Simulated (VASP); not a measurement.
# BaZrO3 (Pm-3m) in VASP: a series of runs

One crystal, BaZrO3, is run at these levels: PBE; tasks: relaxation of cell and atoms, electrostatic potential.

All numbers are computed with VASP 6.6.1; they aren't measurements. Logs are shortened: lines on timing, memory, paths and dates and some standing lists are left out, and cuts for length are marked.

### Step 1. Starting point

The structure is cubic, space group Pm-3m (No. 221). Conventional cell: a = 4.200 Å, b = 4.200 Å, c = 4.200 Å, α = 90.00°, β = 90.00°, γ = 90.00°. Around Ba (site symmetry m-3m) lie 12 O at 2.97 Å. Around Zr (site symmetry m-3m) lie 6 O at 2.10 Å. O (site symmetry 4/mmm) is surrounded by 2 Zr at 2.10 Å.

The cell was built by a generator and needn't be a form met in nature.

### Step 2. Relaxation of cell and atoms, PBE

File INCAR:

```
PREC     = Accurate       # precision mode
ENCUT    = 700            # plane-wave cutoff, eV
EDIFF    = 1E-6           # SCF threshold, eV
ISMEAR   = 0              # smearing method
SIGMA    = 0.02           # smearing width, eV
LREAL    = F              # projectors in reciprocal space
LASPH    = T              # aspherical terms in the spheres
NELM     = 120            # most SCF steps
ALGO     = Normal         # electronic algorithm
ISIF     = 3              # what is computed and relaxed
LWAVE    = F              # write WAVECAR
LCHARG   = F              # write CHGCAR
GGA      = PE             # functional
IBRION   = 2              # ionic algorithm
NSW      = 60             # ionic steps
EDIFFG   = -0.005         # ionic threshold
KPAR     = 2
```

File KPOINTS:

```
Automatic mesh
0
Gamma
  6 6 6
```

File POSCAR:

```
BaZrO3
1.0
    4.2000000000      0.0000000000      0.0000000000
    0.0000000000      4.2000000000      0.0000000000
    0.0000000000      0.0000000000      4.2000000000
Ba Zr O
1 1 3
Direct
    0.0000000000      0.0000000000      0.0000000000
    0.5000000000      0.5000000000      0.5000000000
    0.5000000000      0.5000000000      0.0000000000
    0.0000000000      0.5000000000      0.5000000000
    0.5000000000      0.0000000000      0.5000000000
```

Potentials or basis: VASP PAW PBE potentials, release 64 (Ba_sv, Zr_sv, O).

Command:

```console
cat potpaw_PBE.64/Ba_sv/POTCAR potpaw_PBE.64/Zr_sv/POTCAR potpaw_PBE.64/O/POTCAR > POTCAR
mpirun -np 2 vasp_std > vasp.out
```

OUTCAR:

```text
PREC = Accurate
   ENCUT = 700
   EDIFF = 1E-6
   ISMEAR = 0
   LREAL = F
   LASPH = T
   NELM = 120
   ISIF = 3
   GGA = PE
   IBRION = 2
   NSW = 60
   EDIFFG = -0.005

 ion  position               nearest neighbor table
   1  0.000  0.000  0.000-   3 2.97   4 2.97   5 2.97   4 2.97   5 2.97   3 2.97   4 2.97   4 2.97
                             3 2.97   5 2.97   5 2.97   3 2.97   2 3.64   2 3.64   2 3.64   2 3.64
   2  0.500  0.500  0.500-   3 2.10   4 2.10   5 2.10   3 2.10   5 2.10   4 2.10   1 3.64   1 3.64
                             1 3.64   1 3.64   1 3.64   1 3.64   1 3.64   1 3.64
   3  0.500  0.500  0.000-   2 2.10   2 2.10   1 2.97   1 2.97   1 2.97   1 2.97
   4  0.000  0.500  0.500-   2 2.10   2 2.10   1 2.97   1 2.97   1 2.97   1 2.97
   5  0.500  0.000  0.500-   2 2.10   2 2.10   1 2.97   1 2.97   1 2.97   1 2.97

  LATTYP: Found a simple cubic cell.
 ALAT       =     4.2000000000

  Lattice vectors:

 A1 = (   4.2000000000,   0.0000000000,   0.0000000000)
 A2 = (   0.0000000000,   4.2000000000,   0.0000000000)
 A3 = (   0.0000000000,   0.0000000000,   4.2000000000)

Analysis of symmetry for initial positions (statically):
=====================================================================
 Subroutine PRICEL returns:
 Original cell was already a primitive cell.

 Routine SETGRP: Setting up the symmetry group for a
 simple cubic supercell.

 Subroutine GETGRP returns: Found 48 space group operations
 (whereof 48 operations were pure point group operations)
 out of a pool of 48 trial point group operations.

The static configuration has the point symmetry O_h .

Analysis of symmetry for dynamics (positions and initial velocities):
=====================================================================
 Subroutine PRICEL returns:
 Original cell was already a primitive cell.

 Routine SETGRP: Setting up the symmetry group for a
 simple cubic supercell.

 Subroutine GETGRP returns: Found 48 space group operations
 (whereof 48 operations were pure point group operations)
 out of a pool of 48 trial point group operations.

The dynamic configuration has the point symmetry O_h .

 Subroutine INISYM returns: Found 48 space group operations
 (whereof 48 operations are pure point group operations),
 and found     1 'primitive' translations

----------------------------------------------------------------------------------------

                                     Primitive cell

  volume of cell :      74.0880

  direct lattice vectors                    reciprocal lattice vectors
     4.200000000  0.000000000  0.000000000     0.238095238  0.000000000  0.000000000
     0.000000000  4.200000000  0.000000000     0.000000000  0.238095238  0.000000000
     0.000000000  0.000000000  4.200000000     0.000000000  0.000000000  0.238095238

  length of vectors
     4.200000000  4.200000000  4.200000000     0.238095238  0.238095238  0.238095238

  position of ions in fractional coordinates (direct lattice)
     0.000000000  0.000000000  0.000000000
     0.500000000  0.500000000  0.500000000
     0.500000000  0.500000000  0.000000000
     0.000000000  0.500000000  0.500000000
     0.500000000  0.000000000  0.500000000

  ion indices of the primitive-cell ions
   primitive index   ion index
                 1           1
                 2           2
                 3           3
                 4           4
                 5           5

----------------------------------------------------------------------------------------

 KPOINTS: Automatic mesh

Automatic generation of k-mesh.
 Grid dimensions read from file:
 generate k-points for:    6    6    6

 Generating k-lattice:

  Cartesian coordinates                     Fractional coordinates (reciprocal lattice)
     0.039682540  0.000000000  0.000000000     0.166666667  0.000000000  0.000000000
     0.000000000  0.039682540  0.000000000     0.000000000  0.166666667  0.000000000
     0.000000000  0.000000000  0.039682540     0.000000000  0.000000000  0.166666667

  Length of vectors
     0.039682540  0.039682540  0.039682540

  Shift w.r.t. Gamma in fractional coordinates (k-lattice)
     0.000000000  0.000000000  0.000000000

 Subroutine IBZKPT returns following result:
 ===========================================

 Found     20 irreducible k-points:

 Following reciprocal coordinates:
            Coordinates               Weight
  0.000000  0.000000  0.000000      1.000000
  0.166667  0.000000  0.000000      6.000000
  0.333333  0.000000  0.000000      6.000000
  0.500000  0.000000  0.000000      3.000000
  0.166667  0.166667  0.000000     12.000000
  0.333333  0.166667  0.000000     24.000000
[... 12 lines left out ...]
  0.500000  0.500000  0.333333      6.000000
  0.500000  0.500000  0.500000      1.000000
   k-points           NKPTS =     20   k-points in BZ     NKDIM =     20   number of bands    NBANDS=     24
   number of dos      NEDOS =    301   number of ions     NIONS =      5
   total plane-waves  NPLWV =  46656
   dimension x,y,z NGX =    36 NGY =   36 NGZ =   36
   dimension x,y,z NGXF=    72 NGYF=   72 NGZF=   72
   ions per type =               1   1   3
   NGX,Y,Z   is equivalent  to a cutoff of  14.25, 14.25, 14.25 a.u.
   NGXF,Y,Z  is equivalent  to a cutoff of  28.50, 28.50, 28.50 a.u.
 SYSTEM =  unknown system
   PREC   = accura    normal or accurate (medium, high low for compatibility)
   ISTART =      0    job   : 0-new  1-cont  2-samecut
   ICHARG =      2    charge: 1-file 2-atom 10-const
   ISPIN  =      1    spin polarized calculation?
   LNONCOLLINEAR =      F non collinear calculations
   LSORBIT =      F    spin-orbit coupling
   LASPH  =      T    aspherical Exc in radial PAW
   ENCUT  =  700.0 eV  51.45 Ry    7.17 a.u.   9.06  9.06  9.06*2*pi/ulx,y,z
   NELM   =    120;   NELMIN=  2; NELMDL= -5     # of ELM steps
   EDIFF  = 0.1E-05   stopping-criterion for ELM
   LREAL  =      F    real-space projection
   EDIFFG = -.5E-02   stopping-criterion for IOM
   NSW    =     60    number of steps for IOM
   IBRION =      2    ionic relax: 0-MD 1-quasi-New 2-CG
   NFREE  =      1    steps in history (QN), initial steepest desc. (CG)
   ISIF   =      3    stress and relaxation
   ISYM   =      2    0-nonsym 1-usesym 2-fastsym
   POTIM  = 0.5000    time-step for ionic-motion
   TEBEG  =    0.0;   TEEND  =   0.0 temperature during run
   PSTRESS=    0.0 pullay stress
   NELECT =      40.0000    total number of electrons
   NUPDOWN=      -1.0000    fix difference up-down
   EMIN   =  10.00;   EMAX   =-10.00  energy-range for DOS
   EFERMI =   0.00;   METHOD = LEGACY
   ISMEAR =     0;   SIGMA  =   0.02  broadening in eV -4-tet -1-fermi 0-gaus
   EFERMI_NEDOS =   21; number of points for ismear=-14 and -15
   IALGO  =     38    algorithm
   IMIX   =      4    mixing-type and parameters
     AMIX     =   0.40;   BMIX     =  1.00
     AMIX_MAG =   1.60;   BMIX_MAG =  1.00
  volume/ion in A,a.u.               =      14.82        99.99
  Fermi-wavevector in a.u.,A,eV,Ry     =   1.333047  2.519094 24.177756  1.777015
  Thomas-Fermi vector in A             =   2.461935
   LORBIT       =      0    0 simple, 1 ext, 2 COOP (PROOUT), +10 PAW based schemes
   GGA     = PE    functional components
   LHFCALC =     F    Hartree Fock is set to
   AEXX    =    0.0000 exact exchange contribution
   IVDW    =     0    specifies the selected vdW correction
   LEPSILON=     F    determine dielectric tensor
   LRPA    =     F    only Hartree local field effects (RPA)
 conjugate gradient relaxation of ions
 non-spin polarized calculation
 Gauss-broadening in eV      SIGMA  =   0.02
  energy-cutoff  :      700.00
  volume of cell :       74.09
 maximum number of plane-waves:      3136
   NGX = 19   NGY = 19   NGZ = 19

--------------------------------------- Ionic step        1  -------------------------------------------

 number of electron      40.0000013 magnetization

 Free energy of the ion-electron system (eV)
  ---------------------------------------------------
  ext. energy  EPLUGINS =         0.00000000
  ---------------------------------------------------
  free energy    TOTEN  =       -41.71778142 eV

  energy without entropy =      -41.71778142  energy(sigma->0) =      -41.71778142

------------------------ aborting loop because EDIFF is reached ----------------------------------------

  FORCE on cell =-STRESS in cart. coord.  units (eV):
  Direction    XX          YY          ZZ          XY          YZ          ZX
  --------------------------------------------------------------------------------------
  -------------------------------------------------------------------------------------
  Total        1.7907176      1.7907176      1.7907176      0.0000000     -0.0000000      0.0000000
  in kB       38.7248560     38.7248560     38.7248560      0.0000000     -0.0000000      0.0000000
  external PRESSURE =      38.7248560 kB  Pullay stress =       0.0000000 kB

 VOLUME and BASIS-vectors are now :
 -----------------------------------------------------------------------------
  energy-cutoff  :      700.00
  volume of cell :       74.09
      direct lattice vectors                 reciprocal lattice vectors
     4.200000000  0.000000000  0.000000000     0.238095238  0.000000000  0.000000000
     0.000000000  4.200000000  0.000000000     0.000000000  0.238095238  0.000000000
     0.000000000  0.000000000  4.200000000     0.000000000  0.000000000  0.238095238
[... 40 lines left out ...]
 POSITION                                       TOTAL-FORCE (eV/Angst)
 -----------------------------------------------------------------------------------
      0.00000      0.00000      0.00000         0.000000      0.000000      0.000000
      2.13628      2.13628      2.13628        -0.000000     -0.000000      0.000000
      2.13628      2.13628      0.00000         0.000000      0.000000      0.000000
     -0.00000      2.13628      2.13628        -0.000000     -0.000000      0.000000
      2.13628     -0.00000      2.13628        -0.000000      0.000000      0.000000
 -----------------------------------------------------------------------------------
    total drift:                                0.000000      0.000000      0.000000

  FREE ENERGIE OF THE ION-ELECTRON SYSTEM (eV)
  ---------------------------------------------------
  free  energy   TOTEN  =       -41.7141348352 eV

  energy  without entropy=      -41.7141348352  energy(sigma->0) =      -41.71413484

--------------------------------------- Ionic step        3  -------------------------------------------

 number of electron      40.0000023 magnetization

 Free energy of the ion-electron system (eV)
  ---------------------------------------------------
  ext. energy  EPLUGINS =         0.00000000
  ---------------------------------------------------
  free energy    TOTEN  =       -41.73949836 eV

  energy without entropy =      -41.73949836  energy(sigma->0) =      -41.73949836

 E-fermi :   3.8036     XC(G=0): -10.6161

 val. band max:        3.5683219550   @ k =   0.5000   0.5000   0.5000
 cond. band min:       6.6919538583   @ k =   0.0000   0.0000   0.0000
 fundamental gap:      3.1236319033
 Fermi energy:         3.8035766149

 k-point     1 :       0.0000    0.0000    0.0000
  band No.  band energies     occupation
      1     -43.6419      2.00000
      2     -21.8393      2.00000
      3     -21.7624      2.00000
      4     -21.7624      2.00000
      5     -21.7624      2.00000
      6     -12.7463      2.00000
[... 16 lines left out ...]
     23       6.6920      0.00000
     24       8.1857      0.00000
[... 533 lines left out ...]
 POSITION                                       TOTAL-FORCE (eV/Angst)
 -----------------------------------------------------------------------------------
      0.00000      0.00000      0.00000         0.000000      0.000000      0.000000
      2.11729      2.11729      2.11729        -0.000000     -0.000000      0.000000
      2.11729      2.11729      0.00000         0.000000      0.000000      0.000000
     -0.00000      2.11729      2.11729        -0.000000     -0.000000      0.000000
      2.11729     -0.00000      2.11729        -0.000000     -0.000000      0.000000
 -----------------------------------------------------------------------------------
    total drift:                                0.000000      0.000000      0.000000

  FREE ENERGIE OF THE ION-ELECTRON SYSTEM (eV)
  ---------------------------------------------------
  free  energy   TOTEN  =       -41.7394983627 eV

  energy  without entropy=      -41.7394983627  energy(sigma->0) =      -41.73949836

 reached required accuracy - stopping structural energy minimisation
```

It took 47 s on 2 MPI ranks of Intel Xeon Platinum 8488C (Sapphire Rapids), shared host; peak memory 0.25 GiB.

What came out:

```
Free energy                            : -41.7395 eV
Relaxed volume                         : 15.19 Å³/atom
Relaxed cell                           : a = 4.235 Å, b = 4.235 Å, c = 4.235 Å, α = 90.00°, β = 90.00°, γ = 90.00°
Space group after relaxing (to 0.05 Å) : Pm-3m (No. 221)
Energy gained by relaxing              : 4.3 meV/atom
Ionic steps                            : 3
Pressure after relaxing                : 0.0 GPa
Band gap on the k mesh                 : 3.12 eV, indirect (least direct gap 3.38 eV)
```

The path:
```tsv
step	energy change (eV)	largest force (eV/Å)	pressure (GPa)	volume (Å³)
1	0.0000	0.0000	3.87	74.09
2	0.0036	0.0000	-3.84	77.99
3	-0.0217	0.0000	-0.01	75.93
```

Final structure:
```cif
data_structure
_symmetry_space_group_name_H-M 'P 1'
_symmetry_Int_Tables_number 1
_cell_length_a 4.2346
_cell_length_b 4.2346
_cell_length_c 4.2346
_cell_angle_alpha 90.000
_cell_angle_beta 90.000
_cell_angle_gamma 90.000
_cell_volume 75.93
loop_
_atom_site_label
_atom_site_type_symbol
_atom_site_fract_x
_atom_site_fract_y
_atom_site_fract_z
_atom_site_occupancy
Ba1 Ba 0.00000 0.00000 0.00000 1
Zr1 Zr 0.50000 0.50000 0.50000 1
O1 O 0.50000 0.50000 0.00000 1
O2 O 0.00000 0.50000 0.50000 1
O3 O 0.50000 0.00000 0.50000 1
```

Caveat: spin-orbit coupling is left out, which moves the levels of the heavy elements. A k mesh can miss the band edges.

### Step 3. Electrostatic potential, PBE

This run uses another cell than the first one, of 15.19 Å³/atom, 1.025 times its volume.

File INCAR:

```
SYSTEM = BaZrO3
PREC     = Accurate       ! precision mode
ENCUT    = 700            ! plane-wave cutoff, eV
EDIFF    = 1E-6           ! SCF threshold, eV
ISMEAR   = 0              ! smearing method
SIGMA    = 0.02           ! smearing width, eV
LREAL    = .False.        ! projectors in reciprocal space
LASPH    = .True.         ! aspherical terms in the spheres
NELM     = 60             ! most SCF steps
ALGO     = Normal         ! electronic algorithm
ISIF     = 2              ! what is computed and relaxed
LWAVE    = .False.        ! write WAVECAR
LCHARG   = .True.         ! write CHGCAR
GGA      = PE             ! functional
LVHAR    = .True.       
KPAR     = 2
```

File KPOINTS:

```
Automatic mesh
0
Gamma
  6 6 6
  0 0 0
```

File POSCAR:

```
BaZrO3                                  
1.0
    4.2345729299      0.0000000000      0.0000000000
    0.0000000000      4.2345729299      0.0000000000
   -0.0000000000     -0.0000000000      4.2345729299
  Ba              Zr              O             
     1     1     3
Direct
     0.0000000000000000    0.0000000000000000    0.0000000000000000
     0.5000000000000000    0.5000000000000000    0.5000000000000000
     0.5000000000000000    0.5000000000000000    0.0000000000000000
     0.0000000000000000    0.5000000000000000    0.5000000000000000
     0.5000000000000000    0.0000000000000000    0.5000000000000000
```

Potentials or basis: VASP PAW PBE potentials, release 64 (Ba_sv, Zr_sv, O).

Command:

```console
cat potpaw_PBE.64/Ba_sv/POTCAR potpaw_PBE.64/Zr_sv/POTCAR potpaw_PBE.64/O/POTCAR > POTCAR
mpirun -np 2 vasp_std > vasp.out
```

It took 29 s on 2 MPI ranks of Intel Xeon Platinum 8488C (Sapphire Rapids), shared host; peak memory 0.26 GiB.

It converged, with:

| Property | Result |
| --- | --- |
| Free energy | -41.7427 eV |
| Pressure | 0.0 GPa |
| Band gap on the k mesh | 3.12 eV, indirect (least direct gap 3.38 eV) |

Levels at points of the mesh, in eV from the valence-band top:
| k point | band 16 | band 17 | band 18 | band 19 | band 20 | band 21 | band 22 | band 23 | band 24 |
| --- | --- | --- | --- | --- | --- | --- | --- | --- | --- |
| (0.00, 0.00, 0.00) | -0.94 | -0.94 | -0.26 | -0.26 | -0.26 | 3.12 | 3.12 | 3.12 | 4.62 |
| (0.50, 0.00, 0.00) | -1.69 | -1.69 | -1.60 | -0.49 | -0.49 | 3.54 | 5.51 | 5.51 | 6.32 |
| (0.50, 0.50, 0.00) | -2.31 | -0.93 | -0.93 | -0.86 | -0.07 | 5.48 | 5.48 | 6.28 | 6.31 |
| (0.50, 0.50, 0.50) | -2.52 | -2.52 | 0.00 | 0.00 | 0.00 | 5.86 | 5.86 | 5.86 | 6.74 |

Caveat: spin-orbit coupling is left out, which moves the levels of the heavy elements. Expect the measured gap to be larger: semilocal functionals such as PBE lack the derivative discontinuity.
